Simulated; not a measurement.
Wurtzite InP, relaxed with r2SCAN in a PAW code. Space group P6_3mc (No. 186), hexagonal; a = 4.170 Å, c = 6.845 Å in the conventional setting, 25.77 Å³ an atom. In has 4 P at 2.56 Å; P has 4 In at 2.56 Å.

The axes x, y and z are those of this cell:
```
CELL_PARAMETERS angstrom
4.17026 0.00000 0.00000
-2.08513 3.61155 0.00000
0.00000 0.00000 6.84488
ATOMIC_POSITIONS crystal
In 0.33333 0.66667 0.00025
In 0.66667 0.33333 0.50025
P 0.33333 0.66667 0.37475
P 0.66667 0.33333 0.87475
```

Unstrained: With PBE the gap is 0.647 eV and direct, at Γ. With r2SCAN the gap is 1.096 eV and direct, at Γ. With HSE06 the gap is 1.418 eV and direct, at Γ. Meshes: PBE 12×12×4, r2SCAN 12×12×4, HSE06 6×6×4. Strains are changes of length per length, and xy shears are angles. After each strain the atoms were relaxed again with r2SCAN within the symmetry that the strain leaves, so tilts or polar shifts that break it weren't tested; points keep the names that they have in the unstrained zone. Values at 0 K without nuclear motion; spin polarisation is off, and the phase may be a hypothetical one.

Problem. For epitaxial +0.5 % in the xy plane, how far does the free direction move, and what happens to the gap?

Solution. The normal strain at zero normal stress is -0.28 %, 0.56 of the in-plane strain with the sign turned. PBE: the gap goes from 0.647 to 0.629 eV (-0.018 eV); with r2SCAN the top three valence levels at Γ, grouped 2+1 from the top over 108 meV, become 2+1 over 60 meV. r2SCAN: the gap goes from 1.096 to 1.078 eV (-0.018 eV). HSE06: the gap goes from 1.418 to 1.398 eV (-0.020 eV).

Problem. Estimate what isotropic -1.0 % on every length does to the gap.

Solution. PBE: the gap goes from 0.647 to 0.816 eV (+0.169 eV); with r2SCAN the top three valence levels at Γ, grouped 2+1 from the top over 108 meV, become 2+1 over 115 meV. r2SCAN: the gap goes from 1.096 to 1.277 eV (+0.181 eV). HSE06: the gap goes from 1.418 to 1.607 eV (+0.189 eV). The r2SCAN energy rises by 4.9 meV an atom.

Problem. Apply xy shear, engineering strain (angle) +4.0 %. How far does the gap move, against the unstrained cell?

Solution. PBE: the gap goes from 0.647 to 0.531 eV (-0.116 eV); with r2SCAN the top three valence levels at Γ, grouped 2+1 from the top over 108 meV, become 1+1+1 over 217 meV. r2SCAN: the gap goes from 1.096 to 0.974 eV (-0.122 eV). HSE06: the gap goes from 1.418 to 1.295 eV (-0.123 eV). The r2SCAN energy rises by 4.3 meV an atom.

Problem. Estimate what isotropic +5.0 % on every length does to the gap.

Solution. PBE: gap 0.65 before, 0 after (eV); it has closed; with r2SCAN the top three valence levels at Γ, grouped 2+1 from the top over 108 meV, become 2+1 over 76 meV. r2SCAN: the gap goes from 1.096 to 0.232 eV (-0.864 eV). HSE06: the gap goes from 1.418 to 0.494 eV (-0.924 eV). The r2SCAN energy rises by 103.9 meV an atom.

No spin-orbit coupling is included; it can move band edges with weight on the heavy atoms by tenths of an eV.

The meshes of the hybrids are coarse, so their gaps aren't converged to the digits shown.

The splittings at Γ are without spin-orbit coupling, which regroups them where it is of like size or larger.

Wall times with 4 atoms in the input: PBE single point (5 runs), 3 to 15 s each; r2SCAN single point (5 runs), 7.4 to 32 s each; HSE06 single point (5 runs), 63 s to 2.1 min each. They ran on 4 threads of Arm Neoverse V2. Launch command: `dft run input.yaml --threads 4 --pin off --max-ram 4608MiB --backend cpu --events-out ev --progress --plain --runs-dir out`. This isn't a like-for-like benchmark. The hosts were shared with other jobs. The program was a development build.
